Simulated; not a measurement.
A plane-wave DFT run (scalar-relativistic PAW potentials unless the input names others): input and command.

```yaml
crystal:
  lattice:
    - [-4.678812, 4.83491, -1.534863]
    - [-4.657324, -1.531233, 4.761969]
    - [1.477915, 4.793629, 4.744128]
  atoms:
    - { symbol: Li, position: [0.0926898009, 0.5788118841, 0.1015280499] }
    - { symbol: Li, position: [0.2337263552, 0.2032535082, 0.1621140473] }
    - { symbol: Li, position: [0.0895342264, 0.0995368589, 0.57161067] }
    - { symbol: Li, position: [0.6044922225, 0.5880420078, 0.5911938079] }
    - { symbol: Li, position: [0.2084060624, 0.6960353475, 0.7132939786] }
    - { symbol: Mg, position: [0.0126167702, 0.0123419931, 0.9922065049] }
    - { symbol: Mg, position: [0.6971228748, 0.7234995898, 0.1912903089] }
    - { symbol: Mg, position: [0.4040775185, 0.3993938011, 0.3980796812] }
    - { symbol: Mg, position: [0.498478108, 0.9812359906, 0.5188656455] }
    - { symbol: Mg, position: [0.6785168948, 0.2001370264, 0.7375748772] }
    - { symbol: Al, position: [0.4890372009, 0.5076141371, 0.9749724219] }
    - { symbol: Al, position: [0.8313553631, 0.2793640855, 0.2966994745] }
    - { symbol: Al, position: [0.2718821483, 0.8091589445, 0.2904402945] }
    - { symbol: Al, position: [0.9956827924, 0.5049065862, 0.5249325324] }
    - { symbol: Al, position: [0.7994923986, 0.7817503636, 0.7777379946] }
    - { symbol: Cu, position: [0.6061566636, 0.1352605746, 0.1312878967] }
    - { symbol: Cu, position: [0.9024198358, 0.8866710964, 0.4042594783] }
    - { symbol: Cu, position: [0.2691319656, 0.3024177757, 0.784683087] }
    - { symbol: Cu, position: [0.8832553254, 0.413678037, 0.9096986434] }
    - { symbol: Cu, position: [0.4281154665, 0.9076959038, 0.9258444292] }
kpoints:
  mp_grid: { grid: [5, 5, 5] }
hamiltonian:
  xc: pbe
  pseudopotentials: { kind: nc }
scf:
  occupations: { method: gaussian, width: 0.1 }
output:
  forces: true
  eigenvalues: true
  stress: true
```

```bash
dft run input.yaml --threads 4 --pin off --max-ram 9216MiB --backend cpu --events-out ev --progress --plain --runs-dir out
```

Abridged log:
```
Pseudopotentials: kind: nc
Pseudopotential: Li, nc, valence charge 3, recommended cutoff 1034.032677 eV (normal), Li.nc.paw
Pseudopotential: Mg, nc, valence charge 10, recommended cutoff 1142.878222 eV (normal), Mg.nc.paw
Pseudopotential: Al, nc, valence charge 3, recommended cutoff 544.227725 eV (normal), Al.nc.paw
Pseudopotential: Cu, nc, valence charge 19, recommended cutoff 1251.723767 eV (normal), Cu.nc.paw
Functional definition: PBE
Crystal: 20 atoms, lattice volume = 312.440 Å³
Basis set: ecut = 1251.723767 eV, 31393 PW (Γ), exchange–correlation on 160×160×160 points (8 copies of the dense FFT grid, shifted against one another)
Bands: 108, of which v1, the nominal top of the filled ones, is band 88 counted from 1 (87 counted from 0)
Symmetry: 1 space group operations
Space group: P1 (ITA 1), of the structure as read, at distance tolerance 6.8e-5 Å
k-points: 63 of 125 (time reversal used)
Initial density: superposition of atomic densities (chi_scale 0.1, normalization cell, long waves kept (reshape's long-wave potential 0.07 eV rms))
Initial wavefunctions: pseudopotential atomic-orbital guess
Functional: x = pbe(κ = 0.804, μ = 0.21951497), c = pbe(β = 0.06672455)
SCF iter   1: F=—  HF=-35764.419922 eV  |F-HF|=—  |Δ(HF+E_count)|=         —  Δρ=4.24e-1  dr2=6.62e2  ethr=3.10e-3  ⟨swp⟩=8.2  Hψ=30979  notcnv=0
SCF iter   2: F=—  HF=-35778.084258 eV  |F-HF|=—  |Δ(HF+E_count)|=    1.37e1  Δρ=3.15e-1  dr2=1.76e2  ethr=3.10e-3  ⟨swp⟩=4.1  Hψ=17893  notcnv=0  defer=633
SCF iter   3: F=—  HF=-35732.907252 eV  |F-HF|=—  |Δ(HF+E_count)|=    4.52e1  Δρ=1.38e-1  dr2=4.02e1  ethr=3.10e-3  ⟨swp⟩=3.1  Hψ=14317  notcnv=0  defer=804
SCF iter   4: F=—  HF=-35722.887020 eV  |F-HF|=—  |Δ(HF+E_count)|=    1.00e1  Δρ=1.65e-2  dr2=7.59e-1  ethr=3.10e-3  ⟨swp⟩=3.1  Hψ=14221  notcnv=0  defer=824
SCF iter   5: F=—  HF=-35722.808781 eV  |F-HF|=—  |Δ(HF+E_count)|=   7.82e-2  Δρ=1.52e-2  dr2=6.73e-1  ethr=4.33e-4  ⟨swp⟩=2.0  Hψ=13214  notcnv=0  defer=826
SCF iter   6: F=—  HF=-35722.706246 eV  |F-HF|=—  |Δ(HF+E_count)|=   1.03e-1  Δρ=6.61e-3  dr2=1.11e-1  ethr=3.84e-4  ⟨swp⟩=2.3  Hψ=12530  notcnv=0  defer=822
SCF iter   7: F=—  HF=-35722.692363 eV  |F-HF|=—  |Δ(HF+E_count)|=   1.39e-2  Δρ=4.43e-3  dr2=5.86e-2  ethr=6.35e-5  ⟨swp⟩=2.0  Hψ=11050  notcnv=0  defer=822
SCF iter   8: F=—  HF=-35722.683501 eV  |F-HF|=—  |Δ(HF+E_count)|=   8.86e-3  Δρ=1.68e-3  dr2=8.07e-3  ethr=3.35e-5  ⟨swp⟩=2.0  Hψ=7667  notcnv=0  defer=822
SCF iter   9: F=—  HF=-35722.682196 eV  |F-HF|=—  |Δ(HF+E_count)|=   1.30e-3  Δρ=4.37e-4  dr2=5.42e-4  ethr=4.61e-6  ⟨swp⟩=2.0  Hψ=8172  notcnv=0  defer=822
SCF iter  10: F=—  HF=-35722.682113 eV  |F-HF|=—  |Δ(HF+E_count)|=   8.25e-5  Δρ=2.49e-4  dr2=2.69e-4  ethr=3.10e-7  ⟨swp⟩=2.0  Hψ=9294  notcnv=0  defer=822
SCF iter  11: F=—  HF=-35722.682070 eV  |F-HF|=—  |Δ(HF+E_count)|=   4.34e-5  Δρ=1.38e-4  dr2=5.86e-5  ethr=1.53e-7  ⟨swp⟩=2.0  Hψ=6887  notcnv=0  defer=822
SCF iter  12: F=—  HF=-35722.681476 eV  |F-HF|=—  |Δ(HF+E_count)|=   5.95e-4  Δρ=4.59e-5  dr2=5.99e-6  ethr=3.35e-8  ⟨swp⟩=2.0  Hψ=8157  notcnv=0  defer=822
SCF iter  13: F=—  HF=-35722.681475 eV  |F-HF|=—  |Δ(HF+E_count)|=   9.69e-7  Δρ=9.04e-6  dr2=2.07e-7  ethr=3.42e-9  ⟨swp⟩=2.0  Hψ=8138  notcnv=0  defer=822
SCF iter  14: F=-35722.681475 eV  HF=-35722.681475 eV  |F-HF|=1.83e-8  |Δ(HF+E_count)|=   5.19e-8  Δρ=2.87e-6  dr2=2.59e-8  ethr=5.71e-11  ⟨swp⟩=13.3  Hψ=34817  notcnv=0
SCF 1 converged in 14 iterations: F = -35722.681475 eV  dr2 = 2.59e-8
SCF converged after 14 iterations
Free energy (F): -35722.681475 eV
Harris-Foulkes:  -35722.681475 eV  (|F-HF|=1.83e-8)
Internal energy: -35722.656237 eV  (E = F + TS)
E sigma→0 (E₀):  -35722.668856 eV
Entropy (-TS):   -0.025237 eV (-1.262 meV/atom)
Fermi energy:    8.015257 eV
--- Forces (eV/Å), atoms counted from 1 ---
  atom   1  Li    -0.01558070     0.01049566    -0.00633097
  atom   2  Li     0.01197234     0.01401671     0.00533252
  atom   3  Li    -0.00681108     0.00517057     0.00298597
  atom   4  Li     0.00149054    -0.01272584     0.00752416
  atom   5  Li    -0.01351233     0.02060218     0.00390163
  atom   6  Mg    -0.02935809     0.01753967    -0.02401598
  atom   7  Mg     0.01889541    -0.00364881     0.01308975
  atom   8  Mg    -0.01169737     0.00519396     0.00579138
  atom   9  Mg     0.01869699    -0.00436150     0.00205462
  atom  10  Mg    -0.00418353    -0.01076561     0.02295193
  atom  11  Al    -0.00351460    -0.03506688    -0.00208476
  atom  12  Al    -0.02525302     0.02556637     0.04934499
  atom  13  Al    -0.03174778    -0.00023185     0.00323636
  atom  14  Al     0.04073576    -0.02750133    -0.05666144
  atom  15  Al     0.00158088     0.00770829     0.00620541
  atom  16  Cu     0.02167058    -0.02660208    -0.01597154
  atom  17  Cu    -0.02002893    -0.00213181     0.01940687
  atom  18  Cu     0.01148190     0.01888859    -0.01048560
  atom  19  Cu     0.01560436     0.01036252    -0.01823918
  atom  20  Cu     0.01942910    -0.01232564    -0.00786493
--- Stress (GPa, compression-positive) ---
       -0.023843      -0.029674       0.037085
       -0.029674       0.156084       0.298607
        0.037085       0.298607       0.095177
  P = ⅓ Tr σ = 0.0758 GPa (0.758 kbar)
```

Apart from outputs and empty bands, the input differs from a reference run on usual settings in hamiltonian.pseudopotentials: not typed → {"kind": "nc"}; basis.ecutwfc: 420 → not typed. The reference, at the same geometry (not necessarily relaxed), gave pressure 0.10 GPa, largest force 0.074 eV/Å, no gap on the mesh. This run converged in 14 SCF iterations (reference: 9) with a total energy on another zero, pressure 0.08 GPa, largest force 0.075 eV/Å, no gap on the mesh.

The run took 110 s on 4 threads of AMD EPYC 9R45 96-Core Processor (Zen 5), with other jobs on the host, peak memory 6.5 GiB.